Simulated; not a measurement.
# LiAlO$_{2}$ (R-3m): G0W0 and the starting functional

```yaml
crystal:
  lattice:
    - [1.35100, 0.78000, 4.56767]
    - [-1.35100, 0.78000, 4.56767]
    - [0.00000, -1.56000, 4.56767]
  atoms:
    - { symbol: Al, position: [0.00000, 0.00000, 0.00000] }
    - { symbol: Li, position: [0.50000, 0.50000, 0.50000] }
    - { symbol: O, position: [0.25000, 0.25000, 0.25000] }
    - { symbol: O, position: [0.75000, 0.75000, 0.75000] }
```

Held fixed:

```
datasets        : hard PAW set made for 700 eV
k mesh          : 4×4×4
empty bands     : 186
response cutoff : 200 eV
frequencies     : contour deformation
q → 0 term      : analytic weight of Carrier, Rohra and Görling
band sums       : cut at the band count
```

The gap is read direct at Γ, linearised, between the Kohn-Sham band edges among the points solved. Wave cutoffs: 700, 700 eV in the order of the table.

```
orbitals  KS gap (eV)  G0W0 gap (eV)
     PBE         6.71           9.63
  r²SCAN         7.67          10.10
```

The Kohn-Sham gaps spread over 0.96 eV and the G0W0 gaps over 0.47 eV, so the dependence on the start shrinks but stays.

The cell is a model at fixed atoms and needn't be the relaxed known crystal. The PAW or pseudopotential files were made with PBE. The mesh is coarse, so these are values at the stated settings, not converged ones. Band sums or response are cut, so the gap isn't at its basis limit. The gap is read on the mesh, and the crystal's band edges can lie off it. With r²SCAN or HSE06 the Kohn-Sham levels are generalised ones.
